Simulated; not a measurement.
NiS$_{2}$, a cell with some sites substituted

```
Ni S
1.0
     5.44398   -0.05819   -0.10423
    -0.05819    5.79338   -0.05814
    -0.10423   -0.05814    5.66358
Ni S
4 8
Direct
  0.99740 0.99146 0.99531
  0.50647 0.98411 0.49745
  0.51050 0.49543 0.98426
  0.00615 0.51780 0.49764
  0.37649 0.38772 0.39736
  0.08339 0.60677 0.90639
  0.87448 0.07469 0.62587
  0.60122 0.89360 0.13568
  0.59476 0.60359 0.61206
  0.87865 0.38862 0.13005
  0.11421 0.89772 0.39201
  0.39713 0.12625 0.88223
```

Level: PBEsol, collinear spin; 420 eV; 4×3×3 (shifted by 0, 0, 0.5 steps) mesh; fermi-dirac occupations (width 0.1 eV); the program, fixed geometry.

The state carries no moments; the state need not be the lowest.

Formation energy: -0.29 eV an atom against the elements' usual phases (free molecules for gases, crystals otherwise, with no correction for O₂ or N₂), so it is bound against them; other compounds may still compete. Relaxing would lower it.
Charges: Bader charges in e: Ni +0.53, S -0.29 to -0.24. In the mean Ni gives up most and S takes most.
Stress: The pressure is -5.0 GPa (compression positive), so with the atoms held at these fractions the cell would first shrink; the forces are large, so a full relaxation may end otherwise. The principal stresses -8.6, -6.3, -0.3 GPa differ, so its shape would change too.
At the Fermi level: It is a metal, with about 7.4 states/eV a cell as the mean within 0.25 eV of the Fermi level, mostly Ni d (51 %) and S p (43 %).

Origin: a cell with some sites substituted, so it need not be a known compound. Caveats: the k mesh is coarse if the cell is a metal.

Timing: the run behind this (12 atoms in its input) took 3.8 min on 2 threads (processor not recorded). The program was a development build.
